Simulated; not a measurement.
**Relaxation: BaAgBi**

Input:

```yaml
crystal:
  lattice:
    - [4.878831, 0.0, 0.0]
    - [-2.439415, 4.225195, 0.0]
    - [0.0, 0.0, 9.743208]
  atoms:
    - { symbol: Ag, position: [0.3333, 0.6667, 0.75] }
    - { symbol: Ag, position: [0.6666, 0.3333, 0.25] }
    - { symbol: Bi, position: [0.3333, 0.6667, 0.25] }
    - { symbol: Bi, position: [0.6666, 0.3333, 0.75] }
    - { symbol: Ba, position: [0.0, 0.0, 0.0] }
    - { symbol: Ba, position: [0.0, 0.0, 0.5] }
  symmetry: { tolerance: 0.0003 }
kpoints:
  mp_grid: { grid: [8, 8, 4], shift: [0, 0, 0] }
magnetization:
  spin_polarized: false
scf:
  occupations: { method: fermi_dirac }
  lower_state_search: "off"
hamiltonian:
  pseudopotentials: { kind: paw }
  xc: r2scan
basis:
  ecutwfc: 500
  fft_grid_basis: typed
relax:
  max_steps: 60
  cell: { p_target: 0.0 }
output:
  forces: true
  stress: true
  eigenvalues: true
  bader: true
  populations: true
  elf: true
  write_potential: true
  volumetric_format: npy
  dos:
    e_range: [-12, 8]
    de: 0.05
    projected: { site_lists: { Ag: [Ag], Ba: [Ba], Bi: [Bi] } }
  write_density: true
checkpoint:
  read: saved_state
```

Launch command:

```bash
dft run input.yaml --threads 2 --pin off --max-ram 3584MiB --backend cpu --events-out ev --progress --plain --runs-dir out
```

Origin of the cell: a known structure type with other elements, at an estimated volume, so it need not be a known compound.

The smearing width isn't typed, so it takes its default of 0.1 eV.

The saved state is a converged single point of the same cell.

Excerpt of the output:

```
Warning: the atoms were moved onto the symmetric positions of the space group found under crystal.symmetry.tolerance 3.0e-4 (fractional; no operation is sought that the atoms, as they stand i […]
Pseudopotentials: kind: paw
Pseudopotential: Ag, paw, valence charge 19, recommended cutoff 500 eV (meta_gga), Ag.paw
Pseudopotential: Bi, paw, valence charge 15, recommended cutoff 500 eV (meta_gga), Bi.paw
Pseudopotential: Ba, paw, valence charge 10, recommended cutoff 500 eV (meta_gga), Ba.paw
Functional definition: r2SCAN
  exchange = r2scan_x(k0 = k0, k1 = k1, a1 = a1)
  correlation = r2scan_c
Crystal: 6 atoms, lattice volume = 200.847 Å³
Basis set: ecut = 500 eV, 5093 PW (Γ), exchange–correlation on 144×144×288 points (64 copies of the dense FFT grid, shifted against one another)
Bands: 53, of which v1, the nominal top of the filled ones, is band 44 counted from 1 (43 counted from 0)
[… 13 lines left out …]
Initial density: read from a saved state, or passed on in memory by an earlier SCF of this step, an earlier step, the calling program or the single point that the run made first
Functional: x = r2scan, c = r2scan; τ floored in thin density (d = 2e-4 eV/Å³)
SCF iter   1: F=-51963.625161 eV  HF=-51963.623767 eV  Δρ=6.43e-4  dr2=8.79e-4  dr2_τ=3.99e-4
SCF iter   2: F=-51963.625410 eV  HF=-51963.625332 eV  Δρ=4.02e-4  dr2=4.57e-4  dr2_τ=5.96e-5
SCF iter   3: F=-51963.625523 eV  HF=-51963.625520 eV  Δρ=1.17e-4  dr2=4.07e-5  dr2_τ=4.10e-6
SCF iter   4: F=-51963.625694 eV  HF=-51963.625692 eV  Δρ=5.35e-5  dr2=8.66e-6  dr2_τ=1.02e-6
SCF iter   5: F=-51963.625696 eV  HF=-51963.625696 eV  Δρ=1.72e-5  dr2=2.05e-6  dr2_τ=4.46e-8
SCF iter   6: F=-51963.625696 eV  HF=-51963.625696 eV  Δρ=1.04e-5  dr2=3.96e-7  dr2_τ=1.66e-8
SCF iter   7: F=-51963.625696 eV  HF=-51963.625696 eV  Δρ=2.53e-6  dr2=3.00e-8  dr2_τ=3.79e-10
relax step   1: F+E_penalty+E_count = -51963.625696 eV  Δ(F+E_penalty+E_count) = +0.000e0 eV  max|allowed force component| = 1.480e-16 eV/Å  Δτ_max = 0.0000 Å  P = +0.822 GPa  Ω = 200.847 Å³ […]
relax step   2: F+E_penalty+E_count = -51963.700039 eV  Δ(F+E_penalty+E_count) = -7.434e-2 eV  max|allowed force component| = 1.388e-16 eV/Å  Δτ_max = 0.0000 Å  P = -0.433 GPa  Ω = 203.440 Å³ […]
relax step   3: F+E_penalty+E_count = -51963.703438 eV  Δ(F+E_penalty+E_count) = -3.399e-3 eV  max|allowed force component| = 2.776e-17 eV/Å  Δτ_max = 0.0000 Å  P = -0.046 GPa  Ω = 201.331 Å³ […]
relax step   4: F+E_penalty+E_count = -51963.703508 eV  Δ(F+E_penalty+E_count) = -7.033e-5 eV  max|allowed force component| = 2.159e-16 eV/Å  Δτ_max = 0.0000 Å  P = +0.001 GPa  Ω = 201.093 Å³ […]
relax step   5: F+E_penalty+E_count = -51963.703939 eV  Δ(F+E_penalty+E_count) = -4.305e-4 eV  max|allowed force component| = 2.467e-16 eV/Å  Δτ_max = 0.0000 Å  P = +0.002 GPa  Ω = 201.093 Å³  stress off target by 6.97e-3 GPa […]
SCF 5 converged in 7 iterations: F = -51963.703939 eV  dr2 = 1.96e-11
basis re-selected at this cell: Δ(F+E_penalty+E_count) = -4.305e-4 eV, ΔP = +0.001 GPa vs the last step (what re-selecting the basis moved, of the pressure what is left beyond the Pulay corre […]
SCF converged after 7 iterations
Free energy (F): -51963.703939 eV
Harris-Foulkes:  -51963.703939 eV  (|F-HF|=0.00e0)
Internal energy: -51963.695992 eV  (E = F + TS)
E sigma→0 (E₀):  -51963.699965 eV
Entropy (-TS):   -0.007947 eV (-1.325 meV/atom)
Fermi energy:    10.252238 eV
--- Per-component energies (eV) ---
  E_band       = -1089.530634
  E_kinetic    = 1998.710634
  E_local      = -10980.362198  (includes V_loc(G=0)·N_el)
  E_nonlocal   = 1392.548615
  E_hartree    = 4539.185462
  E_xc         = -950.484603
  E_vxc        = -1131.771386  (∫ρ·V_xc dr)
  E_paw        = -39728.755083  (= ΣΔE_a)
  E_vpaw       = -1521.534505  (= ΣTr[D̂ρ^β])
  E_aug_tail   = -0.000422  (compensation charges beyond the density's cutoff)
  E_vtau       = 74.507712  (kinetic-family band-sum trace: ∫τ·v_τ [+ j·A + Jᵃ·Aᵃ] dr)
  E_ewald      = -8235.411702
  E_core_change = 0.873305  (= ΣΔE_core)
  E_smearing   = -0.007947  (= −TS)
  Σ components = -51963.703939   (vs F -51963.703939, Δ=0.00e0)
--- Forces (eV/Å), atoms counted from 1 ---
  atom   1  Ag    -0.000000    -0.000000     0.000000
  atom   2  Ag     0.000000     0.000000     0.000000
  atom   3  Bi    -0.000000    -0.000000     0.000000
  atom   4  Bi     0.000000     0.000000     0.000000
  atom   5  Ba     0.000000    -0.000000     0.000000
  atom   6  Ba    -0.000000     0.000000     0.000000
  max |Σ_I F_I| component: 7.40e-17 eV/Å
--- Stress (GPa, compression-positive) ---
        0.006875      -0.000000       0.000000
       -0.000000       0.006875       0.000000
        0.000000       0.000000      -0.006971
  P = ⅓ Tr σ = 0.0023 GPa (0.023 kbar)
--- Relaxed structure (4 steps of the walk, 4 accepted, 1 SCFs on fresh bases) ---
  F+E_penalty+E_count = -51963.703939 eV   max|allowed force component| = 2.467e-16 eV/Å   (the final SCF, on the basis selected at the relaxed cell)
  cell:  # Å, volume = 201.0928 Å³
    - [4.981050, -2.947e-7, 0.0]
    - [-2.490525, 4.313716, 0.0]
    - [0.0, 0.0, 9.358886]
  atoms:
    - { symbol: Ag, position: [0.333333, 0.666667, 0.750000] }
    - { symbol: Ag, position: [0.666667, 0.333333, 0.250000] }
    - { symbol: Bi, position: [0.333333, 0.666667, 0.250000] }
    - { symbol: Bi, position: [0.666667, 0.333333, 0.750000] }
    - { symbol: Ba, position: [-1.849e-17, 0.0, 0.0] }
    - { symbol: Ba, position: [-1.849e-17, 0.0, 0.500000] }
--- Löwdin populations: 6 sites ---
  site symbol       q [e]
     0     Ag     18.7378
     1     Ag     18.7378
     2     Bi     16.4270
     3     Bi     16.4270
     4     Ba      8.4381
     5     Ba      8.4381
  spilling = 0.009026 (of n_electrons = 88.000000)
--- Bader charges: 6 sites ---
  site symbol  charge [e]  shift [e]
     0     Ag     -0.3574     0.0000
     1     Ag     -0.3574     0.0000
     2     Bi     -0.9750     0.0000
     3     Bi     -0.9750     0.0000
     4     Ba      1.3324     0.0000
     5     Ba      1.3324     0.0000
  estimated error of the sums over rays = 6.5e-4 e
```

Before:

Space group P6_3/mmc (No. 194); the run's cell has a = 4.879 Å, b = 4.879 Å, c = 9.743 Å, α = 90.00°, β = 90.00°, γ = 120.00°. Shortest distances: Ag–Bi 2.82 Å.

The relaxed structure.

Space group P6_3/mmc (No. 194); the run's cell has a = 4.981 Å, b = 4.981 Å, c = 9.359 Å, α = 90.00°, β = 90.00°, γ = 120.00°. Shortest distances: Ag–Bi 2.88 Å.

```
Free energy lowered by  : 13.0 meV/atom
Volume change           : 0.12 %
Final pressure          : 0.00 GPa
Relaxation steps listed : 5
```

Caveats: no spin-orbit coupling, though heavy elements are present; the relaxation held the start's symmetry, so the end may be a saddle point.

It ran for 150 s of wall time on 2 CPU thread(s) of a shared host, from a saved density.
